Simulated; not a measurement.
## SiO2: zone-centre modes

Method: DFT PBE+D3(BJ), scalar-relativistic, plane waves, PAW. Cutoff 420 eV, 8×8×6 k-points (Γ-centred), fixed occupations. No spin polarisation. Phonons by linear response, acoustic sum rule imposed.

The cell, relaxed at this level:
```xyz
6
Lattice="1.4420 -5.7696 0.0000 1.4420 5.7696 0.0000 0.0000 0.0000 3.5607" Properties=species:S:1:pos:R:3 pbc="T T T"
Si    1.4420   -4.7050    2.6705
Si    1.4420    4.7050    0.8902
O     1.4420   -5.0980    0.8902
O     1.4420    1.8610    2.6705
O     1.4420    5.0980    2.6705
O     1.4420   -1.8610    0.8902
```

It was reached by relaxing an invented guess, and it needn't be the stable form of this composition.

Optical modes at Γ (transverse, no macroscopic field):
| frequency (cm⁻¹) | degeneracy | IR intensity of the level ((D/Å)²/amu) |
| --- | --- | --- |
| 138 | 1 | 0.00 |
| 289 | 1 | 0.00 |
| 331 | 1 | 39.22 |
| 334 | 1 | 0.00 |
| 364 | 1 | 0.00 |
| 381 | 1 | 0.00 |
| 447 | 1 | 7.86 |
| 560 | 1 | 15.23 |
| 585 | 1 | 3.17 |
| 738 | 1 | 0.00 |
| 803 | 1 | 0.00 |
| 819 | 1 | 19.75 |
| 898 | 1 | 0.00 |
| 953 | 1 | 34.16 |
| 955 | 1 | 0.00 |

All 15 optical modes at Γ are real: no displacement of atoms at fixed cell lowers the energy to second order. Strains and modes at other wave vectors aren't tested by this run.

| Property | Result |
| --- | --- |
| Electronic dielectric constant ε∞ (principal values) | 2.80, 3.04, 3.15 |
| Static dielectric constant ε0 (principal values) | 4.2, 5.8, 17.8 |
| Refractive index √ε∞, mean | 1.73 |
| Kohn–Sham gap on the mesh | 5.27 eV |
| Cost | 7.1 min on 1 thread of Intel(R) Xeon(R) Platinum 8259CL CPU @ 2.50GHz (Skylake/Cascade Lake) (shared host), peak memory 1.3 GiB |

Born effective charges (e):
```csv
atom,Z*xx,Z*yy,Z*zz,mean
Si (atom 1),3.60,2.73,4.08,3.47
O (atom 3),-1.22,-1.37,-2.77,-1.79
O (atom 4),-2.39,-1.35,-1.31,-1.68
```
